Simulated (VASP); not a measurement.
# Nb: an input that fails (parallel tempering)

Nb, Im-3m (no. 229), 8 atoms in the cell.

01/INCAR:
```
GGA = PE
PREC = Normal
ENCUT = 210
EDIFF = 1e-05
NELMIN = 4
NELM = 60
ALGO = Fast
LREAL = Auto
LASPH = .TRUE.
ISMEAR = -1
SIGMA = 0.103
ISYM = 0
LWAVE = .FALSE.
LCHARG = .FALSE.
IBRION = 0
NSW = 150
POTIM = 3.0
ISIF = 2
RANDOM_SEED = 71900 0 0
MDALGO = 3
LANGEVIN_GAMMA = 10
IMAGES = 3
LTEMPER = .TRUE.
NTEMPER = 5
TEBEG = 800
TEEND = 800
```

02/INCAR:
```
GGA = PE
PREC = Normal
ENCUT = 210
EDIFF = 1e-05
NELMIN = 4
NELM = 60
ALGO = Fast
LREAL = Auto
LASPH = .TRUE.
ISMEAR = -1
SIGMA = 0.103
ISYM = 0
LWAVE = .FALSE.
LCHARG = .FALSE.
IBRION = 0
NSW = 150
POTIM = 3.0
ISIF = 2
RANDOM_SEED = 71901 0 0
MDALGO = 3
LANGEVIN_GAMMA = 10
IMAGES = 3
LTEMPER = .TRUE.
NTEMPER = 5
TEBEG = 1600
TEEND = 1600
```

03/INCAR:
```
GGA = PE
PREC = Normal
ENCUT = 210
EDIFF = 1e-05
NELMIN = 4
NELM = 60
ALGO = Fast
LREAL = Auto
LASPH = .TRUE.
ISMEAR = -1
SIGMA = 0.103
ISYM = 0
LWAVE = .FALSE.
LCHARG = .FALSE.
IBRION = 0
NSW = 150
POTIM = 3.0
ISIF = 2
RANDOM_SEED = 71902 0 0
MDALGO = 3
LANGEVIN_GAMMA = 10
IMAGES = 3
LTEMPER = .TRUE.
NTEMPER = 5
TEBEG = 2400
TEEND = 2400
```

INCAR:
```
GGA = PE
PREC = Normal
ENCUT = 210
EDIFF = 1E-5
NELMIN = 4
NELM = 60
ALGO = Fast
LREAL = Auto
LASPH = True
ISMEAR = -1
SIGMA = 0.103
ISYM = 0
LWAVE = False
LCHARG = False
IBRION = 0
NSW = 150
POTIM = 3.0
ISIF = 2
RANDOM_SEED = 71900 0 0
MDALGO = 3
LANGEVIN_GAMMA = 10
IMAGES = 3
LTEMPER = True
NTEMPER = 5
TEBEG = 800
TEEND = 800
```

KPOINTS:
```
k-points
0
Monkhorst-Pack
  2 2 2
```

01/POSCAR:
```
Nb
1.0
   -3.3279000000      3.3279000000      3.3279000000
    3.3279000000     -3.3279000000      3.3279000000
    3.3279000000      3.3279000000     -3.3279000000
Nb
8
Direct
    0.0000000000      0.0000000000      0.0000000000
    0.0000000000      0.0000000000      0.5000000000
    0.0000000000      0.5000000000      0.0000000000
    0.0000000000      0.5000000000      0.5000000000
    0.5000000000      0.0000000000      0.0000000000
    0.5000000000      0.0000000000      0.5000000000
    0.5000000000      0.5000000000      0.0000000000
    0.5000000000      0.5000000000      0.5000000000
```

02/POSCAR:
```
Nb
1.0
   -3.3279000000      3.3279000000      3.3279000000
    3.3279000000     -3.3279000000      3.3279000000
    3.3279000000      3.3279000000     -3.3279000000
Nb
8
Direct
    0.0000000000      0.0000000000      0.0000000000
    0.0000000000      0.0000000000      0.5000000000
    0.0000000000      0.5000000000      0.0000000000
    0.0000000000      0.5000000000      0.5000000000
    0.5000000000      0.0000000000      0.0000000000
    0.5000000000      0.0000000000      0.5000000000
    0.5000000000      0.5000000000      0.0000000000
    0.5000000000      0.5000000000      0.5000000000
```

03/POSCAR:
```
Nb
1.0
   -3.3279000000      3.3279000000      3.3279000000
    3.3279000000     -3.3279000000      3.3279000000
    3.3279000000      3.3279000000     -3.3279000000
Nb
8
Direct
    0.0000000000      0.0000000000      0.0000000000
    0.0000000000      0.0000000000      0.5000000000
    0.0000000000      0.5000000000      0.0000000000
    0.0000000000      0.5000000000      0.5000000000
    0.5000000000      0.0000000000      0.0000000000
    0.5000000000      0.0000000000      0.5000000000
    0.5000000000      0.5000000000      0.0000000000
    0.5000000000      0.5000000000      0.5000000000
```

Commands:
```
cat potpaw_PBE.64/Nb_pv/POTCAR > POTCAR
mpirun -np 4 vasp_std > vasp.out
```

VASP stops with:
```
M_divide: can not subdivide            4 nodes by           3
```

Cause: ranks not divisible by the images.

Run time: the VASP run behind this (8 atoms in its input) lasted 0.4 s of wall time on 4 MPI ranks of AMD EPYC 9R45 (Zen 5). The host was shared with other jobs, which can slow a run.
